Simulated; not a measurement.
# Relaxing an invented Fe3PbO4 structure

Computed with DFT PBE, scalar-relativistic, plane waves, PAW. Cutoff 420 eV, Gaussian smearing, Γ-centred meshes. Cell and atoms relax first on a coarse mesh, the cell is then made exact in the group found at 0.06 to 0.08 Å, and last on a converged mesh; the steps can't lower the symmetry of their start. Collinear spin, starting moments Fe 4.0 (×3) μB.

The guess for Fe3PbO4 was proposed by analogy with related compounds (P4mm, No. 99). Its size is a guess.

```cif
data_structure
_symmetry_space_group_name_H-M 'P4mm'
_symmetry_Int_Tables_number 99
_cell_length_a 3.1500
_cell_length_b 3.1500
_cell_length_c 9.8000
_cell_angle_alpha 90.000
_cell_angle_beta 90.000
_cell_angle_gamma 90.000
_cell_volume 97.24
loop_
_atom_site_label
_atom_site_type_symbol
_atom_site_symmetry_multiplicity
_atom_site_Wyckoff_symbol
_atom_site_fract_x
_atom_site_fract_y
_atom_site_fract_z
_atom_site_occupancy
Fe1 Fe 1 b 0.50000 0.50000 0.73000 1
Fe2 Fe 1 b 0.50000 0.50000 0.28000 1
Fe3 Fe 1 a 0.00000 0.00000 0.50000 1
Pb1 Pb 1 a 0.00000 0.00000 0.00000 1
O1 O 1 a 0.00000 0.00000 0.73000 1
O2 O 1 b 0.50000 0.50000 0.50000 1
O3 O 1 a 0.00000 0.00000 0.26000 1
O4 O 1 b 0.50000 0.50000 0.05000 1
```

The zero of energy is the elements' standard structures at the same level (O₂ as a molecule); no fitted shifts are applied.

Problem. Where does the relaxation end?

Solution. The symmetry stays P4mm (No. 99). The volume per atom grows by 1.4 %, from 12.2 to 12.3 Å³. The shortest distance goes from 2.16 Å (Fe–O) to 1.91 Å (Fe–O). The ratio c/a of the conventional cell changes by a factor of 1.13. Conventional cell: a = 3.041 Å, c = 10.668 Å. Fe on its first site has 5 O at 2.08–2.16 Å; Fe on its second site has 1 O at 1.91 Å and 5 O at 2.16–2.26 Å; Fe on its third site is surrounded by 6 O at 2.10–2.17 Å; Pb has 4 O at 2.49 Å and 1 O at 2.97 Å; O on its first site has 5 Fe at 2.16–2.17 Å; 3 more sites not described.

```cif
data_structure
_symmetry_space_group_name_H-M 'P 1'
_symmetry_Int_Tables_number 1
_cell_length_a 3.0409
_cell_length_b 3.0409
_cell_length_c 10.6679
_cell_angle_alpha 90.000
_cell_angle_beta 90.000
_cell_angle_gamma 90.000
_cell_volume 98.65
loop_
_atom_site_label
_atom_site_type_symbol
_atom_site_fract_x
_atom_site_fract_y
_atom_site_fract_z
_atom_site_occupancy
Fe1 Fe 0.50000 0.50000 0.68691 1
Fe2 Fe 0.50000 0.50000 0.28003 1
Fe3 Fe 0.00000 0.00000 0.50032 1
Pb1 Pb 0.00000 0.00000 0.98254 1
O1 O 0.00000 0.00000 0.70383 1
O2 O 0.50000 0.50000 0.49208 1
O3 O 0.00000 0.00000 0.30332 1
O4 O 0.50000 0.50000 0.10096 1
```

Problem. How does it come out in energy, and is it a metal?

Solution. The formation energy is −0.79 eV/atom. The gap on the 10×10×4 mesh of the 8-atom cell is 0 eV (a metal). The net moment per atom is 1.51 μB. The moment by site is Fe 3.3, 3.4, 3.5; O 0.3 (×3) μB.

The last run used collinear spin and Gaussian smearing of 0.10 eV. Spin–orbit coupling, which can matter for Pb, is left out. In such compounds of Fe a zero gap at this level may well be an artefact, since no Hubbard U is applied. The magnetic state reached may not be the lowest. Symmetry constrained the relaxation, so the result can be a saddle point. Another cell of the same search, in P4/mmm, lies 68 meV/atom lower, so this cell isn't the stable form at this level. Site moments count only spheres around the atoms; the net moment includes the space between them.

Time and hardware: 3 of the runs behind this (PBE cell relaxation; inputs of 8 atoms) took 2.3 to 11 min of wall time each, on one thread of Intel Xeon 6975P-C (Granite Rapids). Launch command: `dft run input.yaml --threads 1 --pin off --max-ram 2560MiB --backend cpu --events-out ev --progress --plain --runs-dir out`. The hosts were shared with other jobs. The program was a development build.
